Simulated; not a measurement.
A plane-wave run on SnP$_{3}$

The input, for the program (plane waves, PAW):

```yaml
crystal:
  lattice:
    - [4.529242, 3.588337, 0.0]
    - [4.529242, -3.588337, 0.0]
    - [2.229742, 0.0, -5.140313]
  atoms:
    - { symbol: P, position: [0.0105, 0.0105, 0.6906] }
    - { symbol: P, position: [0.9895, 0.9895, 0.3094] }
    - { symbol: Sn, position: [0.3382, 0.3382, 0.8523] }
    - { symbol: Sn, position: [0.6618, 0.6618, 0.1477] }
    - { symbol: P, position: [0.3964, 0.8844, 0.6795] }
    - { symbol: P, position: [0.1156, 0.6036, 0.3205] }
    - { symbol: P, position: [0.6036, 0.1156, 0.3205] }
    - { symbol: P, position: [0.8844, 0.3964, 0.6795] }
  symmetry: { tolerance: 0.0003 }
kpoints:
  mp_grid: { grid: [5, 5, 6], shift: [0, 0, 0] }
  band_path:
    path:
      - [-0.43644501, -0.56355499, 0.0]
      - [-0.5, -0.5, 0.0]
      - [0.0, 0.0, 0.0]
      - [-0.5, -0.5, -0.5]
      - [-0.31649331, -0.68350669, -0.5]
    npoints: 13
magnetization:
  spin_polarized: false
scf:
  occupations: { method: fermi_dirac }
  lower_state_search: "off"
  max_iter: 200
hamiltonian:
  pseudopotentials: { kind: paw }
  xc: pbe
basis:
  ecutwfc: 420
  fft_grid_basis: typed
output:
  forces: true
  stress: true
  eigenvalues: true
  bader: true
  populations: true
  elf: true
  write_potential: true
  volumetric_format: npy
  dos:
    e_range: [-12, 8]
    de: 0.05
    projected: { site_lists: { P: [P], Sn: [Sn] } }
checkpoint:
  read: saved_state
```

The run starts from an earlier solution of this cell. 

Parts of the output:

```
SCF iter   1: F=—  Δρ=5.29e-4  dr2=7.20e-4
SCF iter   2: F=—  Δρ=3.30e-4  dr2=3.32e-4
SCF iter   3: F=—  Δρ=6.75e-5  dr2=1.37e-5
SCF iter   4: F=—  Δρ=2.03e-5  dr2=1.40e-6
SCF iter   5: F=—  Δρ=7.16e-6  dr2=1.47e-7
SCF iter   6: F=-16581.7240 eV  Δρ=2.25e-6  dr2=1.02e-8
Free energy (F): -16581.7240 eV
Harris-Foulkes:  -16581.7240 eV  (|F-HF|=1.77e-9)
Internal energy: -16581.6848 eV  (E = F + TS)
E sigma→0 (E₀):  -16581.7044 eV
Entropy (-TS):   -0.0392 eV (-4.898 meV/atom)
Fermi energy:    8.7803 eV
--- Per-component energies (eV) ---
  E_band       = -160.4868
  E_kinetic    = 792.3831
  E_local      = -2395.3074  (includes V_loc(G=0)·N_el)
  E_nonlocal   = 137.0892
  E_hartree    = 1303.5235
  E_xc         = -1135.3732
  E_vxc        = -557.6119  (∫ρ·V_xc dr)
  E_paw        = -11681.5203  (= ΣΔE_a)
  E_vpaw       = -744.0852  (= ΣTr[D̂ρ^β])
  E_aug_tail   = 0.0000  (compensation charges beyond the density's cutoff)
  E_ewald      = -3602.4796
  E_smearing   = -0.0392  (= −TS)
--- Forces (eV/Å), atoms counted from 1 ---
  atom   1  P     -0.4338     0.0000    -0.3095
  atom   2  P      0.4338     0.0000     0.3095
  atom   3  Sn    -0.1239     0.0000    -0.1094
  atom   4  Sn     0.1239     0.0000     0.1094
  atom   5  P      0.1817     0.3097    -0.5433
  atom   6  P     -0.1817     0.3097     0.5433
  atom   7  P     -0.1817    -0.3097     0.5433
  atom   8  P      0.1817    -0.3097    -0.5433
--- Stress (GPa, compression-positive) ---
       -0.2976       0.0000      -0.0984
        0.0000       1.9558       0.0000
       -0.0984       0.0000       2.9252
  P = ⅓ Tr σ = 1.5278 GPa (15.278 kbar)
--- Löwdin populations: 8 sites ---
  site symbol       q [e]
     0      P      4.8743
     1      P      4.8743
     2     Sn     13.6636
     3     Sn     13.6636
     4      P      5.0940
     5      P      5.0940
     6      P      5.0940
     7      P      5.0940
  spilling = 0.0095 (of n_electrons = 58.0000)
--- Bader charges: 8 sites ---
  site symbol  charge [e]  shift [e]
     0      P     -0.1063     0.0014
     1      P     -0.1063     0.0014
     2     Sn      0.8093     0.0000
     3     Sn      0.8093     0.0000
     4      P     -0.3515     0.0007
     5      P     -0.3515     0.0007
     6      P     -0.3515     0.0007
     7      P     -0.3515     0.0007
```

Total energies depend on the potentials used, so only differences within one code and one set of settings carry meaning.

Origin: a known structure type with other elements, at an estimated volume, so it need not be a known compound.

The run behind this (8 atoms in its input) took 69 s (wall time) on one thread (processor not recorded). The program was a development build.
